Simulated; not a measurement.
# B2Pd5: a short molecular-dynamics run

What does B2Pd5 do over 8 steps of 1 fs at constant energy, with velocities drawn for 900 K? The cell is a distorted structure of 14 atoms, taken as it stands, without a relaxation.

Program: an electronic-structure code. Level of theory: DFT PBE, plane waves, PAW, scalar-relativistic, no spin polarisation. These are calculated values, not measurements.

## 1. The structure to begin with

The cell holds 14 atoms (B4Pd10): a = 4.701 Å, b = 6.749 Å, c = 5.397 Å, α = 85.02°, β = 90.30°, γ = 113.61°.

As a file:

```xyz
14
Lattice="-0.1353 4.6994 -0.0031 6.2586 -2.5243 0.0895 0.5758 -0.0150 -5.3662" Properties=species:S:1:pos:R:3 pbc="T T T"
Pd    2.9607    2.7260   -3.9533
Pd    3.8868    0.3559   -4.3993
Pd    3.5950   -0.4682   -1.6067
Pd    2.7116    1.9448   -0.8217
Pd    1.6658    0.3018   -3.1549
Pd    5.4954   -1.9436   -4.5704
Pd    5.5733    1.9250   -2.1096
Pd    0.9700   -0.3389   -0.3972
B     2.1979    1.2745   -4.8960
B     5.1373   -1.2825   -3.0094
B     5.0483    0.7898   -0.5799
B     1.3883    3.0739   -2.2902
Pd    6.2800    0.1410   -3.8726
Pd    6.1662   -0.4814   -1.3713
```

## 2. Dynamics

input.yaml

```yaml
crystal:
  lattice:
    - [-0.135312, 4.699369, -0.003097]
    - [6.258601, -2.524315, 0.08953]
    - [0.575842, -0.014955, -5.366169]
  atoms:
    - { symbol: Pd, position: [0.80921, 0.422172, 0.743288] }
    - { symbol: Pd, position: [0.375368, 0.552891, 0.828829] }
    - { symbol: Pd, position: [0.19694, 0.550284, 0.308484] }
    - { symbol: Pd, position: [0.646689, 0.432525, 0.159975] }
    - { symbol: Pd, position: [0.181947, 0.215675, 0.591422] }
    - { symbol: Pd, position: [0.018285, 0.79886, 0.865032] }
    - { symbol: Pd, position: [0.87935, 0.872044, 0.407164] }
    - { symbol: Pd, position: [0.007698, 0.148113, 0.076484] }
    - { symbol: B, position: [0.422348, 0.275959, 0.916748] }
    - { symbol: B, position: [0.143145, 0.771158, 0.573586] }
    - { symbol: B, position: [0.602743, 0.808499, 0.121213] }
    - { symbol: B, position: [0.762256, 0.198768, 0.429665] }
    - { symbol: Pd, position: [0.541207, 0.94729, 0.737157] }
    - { symbol: Pd, position: [0.419096, 0.969323, 0.271482] }
kpoints:
  mp_grid: { grid: [4, 3, 3] }
magnetization:
  spin_polarized: false
scf:
  occupations: { method: gaussian, width: 0.1 }
  max_iter: 2.5
hamiltonian:
  pseudopotentials: { kind: paw }
  xc: pbe
basis:
  ecutwfc: 420
md:
  timestep: 1.0
  n_steps: 8
  ensemble: nve
  temperature: 900.0
  initial_velocities: maxwell_boltzmann
  seed: 279934
```

The run is started by

```sh
$ dft run input.yaml --threads 2 --pin off --max-ram 2560MiB --backend cpu --events-out ev --progress --plain --runs-dir out
```

Log:

```text
Error: YAML parse error: error: line 27 column 13: invalid u64
  --> <input>:27:13
   |
25 | scf:
26 |   occupations: { method: gaussian, width: 0.1 }
27 |   max_iter: 2.5
   |             ^ invalid u64
28 | hamiltonian:
29 |   pseudopotentials: { kind: paw }
   |
```

Wall time 0.01 s (2 threads of Arm Neoverse V2, shared host); peak memory 0.07 GiB.

The input was refused before any calculation.

## 3. Reading the log

Nothing was computed: the input was turned down at the start. Its message: «line 27 column 13: invalid u64»

A value is not one that its key takes.

The cure: give a value of the kind that the key takes.

## 4. Results

```
quantity    value
 outcome  refused
```

No trajectory came of this input.
